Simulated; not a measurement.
# Structure search for Na₂B₃

Method: DFT PBE, scalar-relativistic, plane waves, PAW. Settings: cutoff 420 eV, Γ-centred meshes spaced at most about 0.3 Å⁻¹, and about 0.25 Å⁻¹ or finer for metals (2π included), Gaussian smearing. No spin polarisation.

Energies over the elements count from the elements' standard structures at the same level, with no fitted energy shifts.

All energies are static (0 K, no zero-point motion). Larger cells and other orderings weren't all tried, so the list isn't exhaustive.

Invented guesses were relaxed alike, and ends that match in structure were merged. ΔE counts from the first row. Coordination counts B atoms around Na (those within 1.25 times the shortest such distance or 1.15 times the sum of covalent radii; a plus sign parts nearer from farther groups; a slash parts the counts of unlike sites). The ends were matched against large subsets of the Crystallography Open Database and the Materials Project, so a missing match doesn't prove that a structure is unreported.

```json
{"#": "1", "reached from": "close-packed layers stacked ABABC", "type and space group": "P-3m1 (No. 164)", "atoms": "5", "Å³/atom": "13.4", "coordination": "Na 3+4", "ΔE (meV/atom)": "0", "gap on mesh (eV)": "0.00", "in databases": "no match"}
{"#": "2", "reached from": "Th3Ga2 type (P4/mbm)", "type and space group": "P4/mbm (No. 127)", "atoms": "10", "Å³/atom": "12.8", "coordination": "Na 8", "ΔE (meV/atom)": "821", "gap on mesh (eV)": "0.00", "in databases": "no match"}
{"#": "3", "reached from": "random cell", "type and space group": "P4/mmm (No. 123)", "atoms": "5", "Å³/atom": "18.7", "coordination": "Na 6/8+2", "ΔE (meV/atom)": "1415", "gap on mesh (eV)": "0.00", "in databases": "no match"}
{"#": "4", "reached from": "Mg3P2 type (Pn-3m)", "type and space group": "Pn-3m (No. 224)", "atoms": "10", "Å³/atom": "19.4", "coordination": "Na 6", "ΔE (meV/atom)": "1893", "gap on mesh (eV)": "0.00", "in databases": "no match"}
```

The lowest: Space group P-3m1 (No. 164), trigonal, a = 2.987 Å, c = 8.674 Å. Na has 3 B at 2.75 Å, 6 Na at 2.99 Å and 4 B at 3.13–3.15 Å; B on a site of symmetry 3m is surrounded by 3 B at 1.79 Å, 3 B at 1.99 Å, 3 Na at 2.75 Å, 6 B at 2.99 Å and 1 Na at 3.13 Å; B on a site of symmetry -3m has 6 B at 1.79 Å, 6 B at 2.99 Å and 6 Na at 3.15 Å. Its energy over the elements is +0.44 eV/atom. The separate elements lie lower, so it is unstable against them. An observed structure of this formula, if there is one, may be missing.

```cif
data_structure
_symmetry_space_group_name_H-M 'P-3m1'
_symmetry_Int_Tables_number 164
_cell_length_a 2.9865
_cell_length_b 2.9865
_cell_length_c 8.6743
_cell_angle_alpha 90.000
_cell_angle_beta 90.000
_cell_angle_gamma 120.000
_cell_volume 67.00
loop_
_atom_site_label
_atom_site_type_symbol
_atom_site_symmetry_multiplicity
_atom_site_Wyckoff_symbol
_atom_site_fract_x
_atom_site_fract_y
_atom_site_fract_z
_atom_site_occupancy
Na1 Na 2 d 0.66667 0.33333 0.80405 1
B1 B 2 d 0.33333 0.66667 0.55724 1
B2 B 1 b 0.00000 0.00000 0.50000 1
```

The second: Space group P4/mbm (No. 127), tetragonal, a = 8.192 Å, c = 1.905 Å. Na has 2 Na at 1.90 Å and 8 B at 2.64–2.92 Å; B on a site of symmetry 4/m has 2 B at 1.90 Å; around B on a site of symmetry m2m lie 1 B at 1.67 Å, 2 B at 1.90 Å, 2 B at 2.53 Å and 6 Na at 2.64–2.80 Å. Counting B atoms around Na, the first has Na 3+4 and the second has Na 8. The first holds B–B nets (shortest 1.79 Å); the second holds B–B chains (shortest 1.67 Å). Cells relaxed within their symmetry can be saddle points. Some structure types and database cells were kept out of the candidates from the start, so a known form may be missing.
